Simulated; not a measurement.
Recipe of this trial structure of Zr₃Si: random cell by space group and Wyckoff sites (R-3m, No. 166). Lengths were set from tabulated atomic sizes, so they are only a guess.

```cif
data_structure
_symmetry_space_group_name_H-M 'P 1'
_symmetry_Int_Tables_number 1
_cell_length_a 4.1620
_cell_length_b 4.1620
_cell_length_c 4.1620
_cell_angle_alpha 74.888
_cell_angle_beta 74.888
_cell_angle_gamma 74.888
_cell_volume 65.74
loop_
_atom_site_label
_atom_site_type_symbol
_atom_site_fract_x
_atom_site_fract_y
_atom_site_fract_z
_atom_site_occupancy
Zr1 Zr 0.50000 0.50000 0.00000 1
Zr2 Zr 0.00000 0.50000 0.50000 1
Zr3 Zr 0.50000 0.00000 0.50000 1
Si1 Si 0.00000 0.00000 0.00000 1
```

The calculation used DFT PBE, scalar-relativistic, plane waves, PAW. Cutoff 420 eV, Gaussian smearing, Γ-centred meshes. Cell and atoms relax first on a coarse mesh and then on a finer one. In between, the cell is made exact in the group found at 0.06 Å. In metals the finer mesh still leaves noise of several meV/atom or more. The steps can't lower the symmetry of their start. No spin polarisation in the relaxation; trial moments died out in a coarse test.

A guess keeps its type if space group and coordination stay and the shape of the cell changes little (axis ratios within about 15 %, angles within 6°); the volume may change.

**Question.** Will the relaxed cell still be of the starting type?

**Answer.** It doesn't keep its type. The symmetry goes from R-3m (No. 166) to Pm-3m (No. 221). The end has the Cu3Au (L1_2) type. The volume per atom grows by 21.7 %, from 16.4 to 20.0 Å³. The shortest distance goes from 2.53 Å (Zr–Si and Zr–Zr) to 3.05 Å (Zr–Si and Zr–Zr). Counting neighbours within 15 % of an atom's shortest distance, the start has Si 6, Zr 6 and the end Si 12, Zr 12. In detail, at the end around Zr lie 4 Si at 3.05 Å and 8 Zr at 3.05 Å; around Si lie 12 Zr at 3.05 Å.

```xyz
4
Lattice="4.3085 0.0000 0.0000 0.0000 4.3085 0.0000 0.0000 0.0000 4.3085" Properties=species:S:1:pos:R:3 pbc="T T T"
Zr    2.1542    0.0000    2.1542
Zr    2.1542    2.1542    0.0000
Zr    0.0000    2.1542    2.1542
Si    0.0000    0.0000    0.0000
```

The last run used a 12×12×12 mesh for its 4-atom cell and Gaussian smearing of 0.10 eV. Symmetry constrained the relaxation, so the result can be a saddle point.

Wall-clock times with 4 atoms in the input, where recorded: PBE single point (2 runs), 5.9 to 8.5 s each; PBE cell relaxation (2 runs), 62 to 72 s each. They ran on one thread of Intel Xeon at 2.5 GHz (Skylake/Cascade Lake). Launch command: `dft run input.yaml --threads 1 --pin off --max-ram 2560MiB --backend cpu --events-out ev --progress --plain --runs-dir out`. Each time covers all that its run computed. The hosts were shared with other jobs. The program was a development build.
